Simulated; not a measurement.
Method: DFT PBE, scalar-relativistic, plane waves, PAW. All cells share a 420 eV cutoff and Γ-centred k meshes spaced at most about 0.3 Å⁻¹ (about 0.25 or finer for metals, 2π included). Cells run with spin keep no moment; the others have no spin polarisation.

All energies are static (0 K, no zero-point motion).

Two relaxed structures of ScIn4:

A.

```yaml
crystal:
  lattice:
    - [5.64729, 0.00000, 0.00000]
    - [0.00000, 5.64729, 0.00000]
    - [0.00000, 0.00000, 5.64729]
  atoms:
    - { symbol: Sc, position: [0.00000, 0.00000, 0.00000] }
    - { symbol: In, position: [0.50000, 0.00000, 0.00000] }
    - { symbol: In, position: [0.00000, 0.50000, 0.00000] }
    - { symbol: In, position: [0.00000, 0.00000, 0.50000] }
    - { symbol: In, position: [0.50000, 0.50000, 0.50000] }
```

B.

```yaml
crystal:
  lattice:
    - [-3.38768, 3.38768, 3.38768]
    - [3.38768, -3.38768, 3.38768]
    - [3.38768, 3.38768, -3.38768]
  atoms:
    - { symbol: Sc, position: [0.00000, 0.00000, 0.00000] }
    - { symbol: In, position: [0.00000, 0.00000, 0.50000] }
    - { symbol: In, position: [0.00000, 0.50000, 0.00000] }
    - { symbol: In, position: [0.50000, 0.00000, 0.00000] }
    - { symbol: In, position: [0.50000, 0.50000, 0.50000] }
```

**Question.** Which is lower in energy, and by how much?

**Answer.** B is lower, by 0.35 eV/atom. A has space group Pm-3m (No. 221), 36.0 Å³/atom and no gap on its mesh; B has space group Im-3m (No. 229), 31.1 Å³/atom and no gap. Counting all near atoms (those within 1.25 times the shortest distance at each site; a plus sign parts nearer from farther groups; a slash parts the counts of unlike sites), A has Sc 6, In 2/12+8 and B has Sc 8, In 2+6. The denser one is the lower, and pressure would at first widen the difference. Even the lower one lies +0.05 eV/atom against the reference forms of the elements (uncorrected), so neither is stable at this level. Both come from invented guesses. The lowest form computed isn't among them: it has Sc and In ordered on fcc sites, space group P-1 (No. 2), 24.7 Å³/atom and lies 209 meV/atom below the best shown.

Cells relaxed within their symmetry can be saddle points. Some types were kept out of the candidates beforehand, so the set may lack a known form.
